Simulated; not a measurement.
# YbO (zincblende type): a single-point run

Aim: a sound single-point run of YbO (zincblende type). The structure is shown as the input types it.

Computed with an electronic-structure code (DFT, PBE, all-electron LAPW, scalar-relativistic, unless a step's input says otherwise).

1 further run of the same task is left out (it didn't finish).

### Step 1. Starting point

It takes space group F-43m (No. 216, cubic). The conventional cell has a = 4.361 Å, b = 4.361 Å, c = 4.361 Å, α = 90.00°, β = 90.00°, γ = 90.00°. Yb (site symmetry -43m) has 4 O at 1.89 Å as nearest neighbours. Around O (site symmetry -43m) lie 4 Yb at 1.89 Å.

Coordinates:

```
Yb O
1.0
     0.00000    2.18059    2.18059
     2.18059    0.00000    2.18059
     2.18059    2.18059    0.00000
Yb O
1 1
Cartesian
  0.0000 0.0000 0.0000
  1.0903 1.0903 1.0903
```

### Step 2. Input and run

The input, input.yaml:

```yaml
crystal:
  lattice:
    - [0.0, 2.1805941756, 2.1805941756]
    - [2.1805941756, 0.0, 2.1805941756]
    - [2.1805941756, 2.1805941756, 0.0]
  atoms:
    - { symbol: Yb, position: [0.0, 0.0, 0.0] }
    - { symbol: O, position: [0.25, 0.25, 0.25] }
kpoints:
  mp_grid: { grid: [14, 14, 14] }
scf:
  occupations: { method: fixed }
  max_iter: 60
hamiltonian:
  xc: pbe
  pseudopotentials: { kind: all_electron, lapw: { basis_error: 0.001 } }
output:
  forces: true
  stress: true
  eigenvalues: true
  populations: true
```

The run is started by

```bash
dft run input.yaml --threads 1 --pin off --max-ram 3072MiB --backend cpu --events-out ev --progress --plain --runs-dir out
```

Q: Will this input give a usable result? If not, why, and what should change?

The run converged and reported no error, with warnings (metallic iterate). It gives a pressure of 150 GPa, which is large; a structure far from rest gives such values too, whatever the setting.

Fixed occupations are right only where a gap separates filled from empty bands at every k-point. This system has one (0.67 eV on the mesh), so they are sound here.

The occupations need no remedy; a run with other occupations serves as a check.

Run times: of two timed runs behind this (inputs of 2 atoms), the shorter took 47 s of wall time and the longer 51 s, on one thread of AMD EPYC 9R14 (Zen 4). The hosts were shared with other jobs. The program was a development build.
